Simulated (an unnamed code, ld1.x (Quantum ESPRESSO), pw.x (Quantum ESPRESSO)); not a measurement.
## lithium (Li): does the RRKJ potential hold in the solid?

- Element: Li
- Generator: ld1.x (Quantum ESPRESSO) 7.5
- Type: norm-conserving RRKJ (Kleinman–Bylander form)
- Functional: LDA (PW92)
- Relativity: scalar-relativistic
- Frozen core: [He]
- Valence charge: 1
- Reference configuration: 2s1 2p0
- Partial waves: 2p (bound, empty): rc 4.20 bohr; 3d channel at 0.35 Ry: rc 4.40 bohr; 2s (bound): rc 2.55 bohr
- Local potential: the s channel
- Core correction: a·sin(br)/r model core inside 2.40 bohr

Atomic tests: cutoffs needed: 6 Ry and 6 Ry (the cutoffs (Ry, on a coarse ladder) from which the occupation-weighted sum of valence levels, in a spherical-Bessel basis at the reference potential, stays within 10 and 1 mRy of its value at 400 Ry); ghost test: no extra level below or beside the all-electron valence levels (p, d, s, f tested) (spherical-Bessel basis up to 400 Ry, 20 bohr box); largest excitation error: +4.1 meV (all-electron minus pseudo) for 2s0.5 2p0, out of 2 test configurations.

Crystal test: fcc Li in pw.x 7.5, no spin, 13³ k-points, Fermi–Dirac smearing 0.01 Ry, cutoffs 50/200 Ry. The reference is all-electron LAPW (unnamed code) with the same functional, mesh and smearing; V0 and B0 come from Birch–Murnaghan fits to the pressures at five volumes. Errors are pseudo minus all-electron; Δ is the rms difference of the E(V) curves that follow from these fits, minima aligned, over ±6 % about the mean V0. Mesh and smearing are coarse, so the numbers serve the comparison and aren't converged zero-temperature values; the lattice is a test structure that the element need not adopt.

```json
{"V (Å³/atom)": "18.111", "P all-electron (GPa)": "0.78", "P pseudo (GPa)": "-0.86"}
{"V (Å³/atom)": "18.587", "P all-electron (GPa)": "0.35", "P pseudo (GPa)": "-1.13"}
{"V (Å³/atom)": "19.064", "P all-electron (GPa)": "-0.04", "P pseudo (GPa)": "-1.38"}
{"V (Å³/atom)": "19.541", "P all-electron (GPa)": "-0.39", "P pseudo (GPa)": "-1.60"}
{"V (Å³/atom)": "20.017", "P all-electron (GPa)": "-0.70", "P pseudo (GPa)": "-1.81"}
```

All-electron: a0 = 4.237 Å (V0 = 19.01 Å³/atom), B0 = 14.9 GPa.

Pseudopotential: mean pressure error (GPa): -1.36. The pressure does not cross zero within the volumes sampled, so no fit is given. The largest radius (4.40 bohr) exceeds half the bond length (2.83 bohr), so the spheres overlap, which is one possible source of error among others. This is a poor potential for the solid. The atomic tests give no hint of an error of this size, and its cause was not traced.

Problem. At the middle volume, how do free energy and pressure move when the wave cutoff is lowered (ecutrho kept at four times it)?

Solution.

```json
{"cutoff (Ry)": "22", "shift of F (meV/atom)": "+0.1", "shift of P (GPa)": "-0.00"}
{"cutoff (Ry)": "30", "shift of F (meV/atom)": "+0.1", "shift of P (GPa)": "-0.00"}
{"cutoff (Ry)": "40", "shift of F (meV/atom)": "+0.0", "shift of P (GPa)": "+0.00"}
```

The run at the middle volume (84 k-points, 7 iterations) took about 4.3 s on one core of a shared host (Neoverse-V1, 32 threads, 247 GiB, load 27).
